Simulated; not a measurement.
MgZnTe2 as one 4-atom ordering (P-4m2) on the zincblende lattice, relaxed with r2SCAN in a PAW code. It is tetragonal, P-4m2 (No. 115); a = 4.433 Å, c = 6.342 Å in the conventional setting, 31.15 Å³ an atom. Mg has 4 Te at 2.78 Å; Te has 2 Zn at 2.67 Å and 2 Mg at 2.78 Å; Zn has 4 Te at 2.67 Å.

The axes x, y and z are those of this cell:
```xyz
4
Lattice="4.4327 0.0000 0.0000 0.0000 4.4327 0.0000 0.0000 0.0000 6.3420" Properties=species:S:1:pos:R:3 pbc="T T T"
Mg    0.0000    0.0000    0.0000
Te    0.0000    2.2164    1.6803
Zn    2.2164    2.2164    3.1710
Te    2.2164    0.0000    4.6617
```

Unstrained: The PBE gap is direct at Γ: 1.572 eV. r2SCAN gives a direct gap of 2.102 eV at Γ. With HSE06 the gap is 2.499 eV and direct, at Γ. Meshes: PBE 6×6×4, r2SCAN 6×6×4, HSE06 4×4×4. Strains are changes of length per length. After each strain the atoms were relaxed again with r2SCAN within the symmetry that the strain leaves, so tilts or polar shifts that break it weren't tested; points keep the names that they have in the unstrained zone. The calculation is spin-unpolarised, and the structure need not be a phase that has been made.

Q: Estimate what uniaxial -1.7 % along z, other directions held does to the gap.

A: PBE: the gap goes from 1.572 to 1.607 eV (+0.035 eV); with r2SCAN the top three valence levels at Γ, grouped 2+1 from the top over 28 meV, become 1+2 over 30 meV. r2SCAN: the gap goes from 2.102 to 2.125 eV (+0.023 eV). HSE06: the gap goes from 2.499 to 2.528 eV (+0.029 eV). The r2SCAN energy rises by 1.7 meV an atom.

Q: Estimate what biaxial -3.26 % in x and y, z held does to the gap.

A: PBE: the gap goes from 1.572 to 1.793 eV (+0.221 eV); with r2SCAN the top three valence levels at Γ, grouped 2+1 from the top over 28 meV, become 2+1 over 154 meV. r2SCAN: the gap goes from 2.102 to 2.332 eV (+0.230 eV). HSE06: the gap goes from 2.499 to 2.744 eV (+0.245 eV). The r2SCAN energy rises by 20.4 meV an atom.

Spin-orbit coupling is left out, which matters wherever the heavy atoms make up the band edges.

The meshes of the hybrids are coarse, so their gaps aren't converged to the digits shown.

The splittings at Γ are without spin-orbit coupling, which regroups them where it is of like size or larger.

Wall times with 4 atoms in the input: PBE single point (2 runs), 4.1 to 4.3 s each on 4 threads; r2SCAN single point (3 runs), 8.2 to 18 s each on 2 to 4 threads; PBE band structure, 15 s on 2 threads; PBE relaxation, 30 s on 2 threads; r2SCAN relaxation, 65 s on 2 threads; HSE06 single point (3 runs), 72 s to 2.4 min each on 2 to 4 threads. They ran on Arm Neoverse V1. Launch command of the longest: `dft run input.yaml --threads 2 --pin off --max-ram 2211MiB --backend cpu --events-out ev --progress --plain --runs-dir out`. This isn't a like-for-like benchmark. The hosts were shared, so the times are rough. The program was a development build.
